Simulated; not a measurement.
Runs of the program on TiSe. It takes space group Pm-3m (No. 221, cubic). The conventional cell has a = 3.204 Å, b = 3.204 Å, c = 3.204 Å, α = 90.00°, β = 90.00°, γ = 90.00°. Around Ti (site symmetry m-3m) lie 8 Se at 2.77 Å. Se (site symmetry m-3m) is surrounded by 8 Ti at 2.77 Å. The cell was built by a generator and needn't be a form met in nature.

| level | cutoff (eV) | gap on the mesh (eV) | pressure (GPa) | relaxed volume (Å³/atom) |
| --- | --- | --- | --- | --- |
| PBEsol+D4 | 420 | none | 0.0 | 15.43 |
| PBEsol+D3(BJ) | 420 | none | 0.0 | 15.01 |
| r2SCAN+D4 | 500 | none | 0.0 | (a) |
| RPBE+D3(BJ) | 420 | none | 0.0 | 12.97 |

Alike in all rows: task relaxation of cell and atoms; potentials or basis built-in PAW; no spin polarisation; cell relaxed; k mesh 8 × 8 × 8; smearing fermi-dirac 0.05 eV.

Problem. Estimate the missing entries.

Solution. (a) 16.19.

Caveats: the plane-wave basis is chosen anew once the cell has moved, so the energies of steps on either side of that aren't comparable; pairwise dispersion overbinds metals, which lowers pressure and volume; the PAW data sets come from PBE, with cores solved anew for the run's functional, which leaves a small shift of forces and pressure; the volume moved by over 15 % (some runs).

A k mesh can miss the band edges, and the runs leave out spin-orbit coupling on Se.

A gap of «none» marks a metal or a gap under the smearing width.

Wall-clock times with 2 atoms in the input: PBEsol+D3(BJ) cell relaxation, 7.2 s; RPBE+D3(BJ) cell relaxation, 7.3 s; PBEsol+D4 cell relaxation, 7.7 s; r2SCAN+D4 cell relaxation, 8.6 s. They ran on 2 threads of Intel Xeon at 2.7 GHz. This isn't a like-for-like benchmark. The hosts were shared, and the program was a development build.
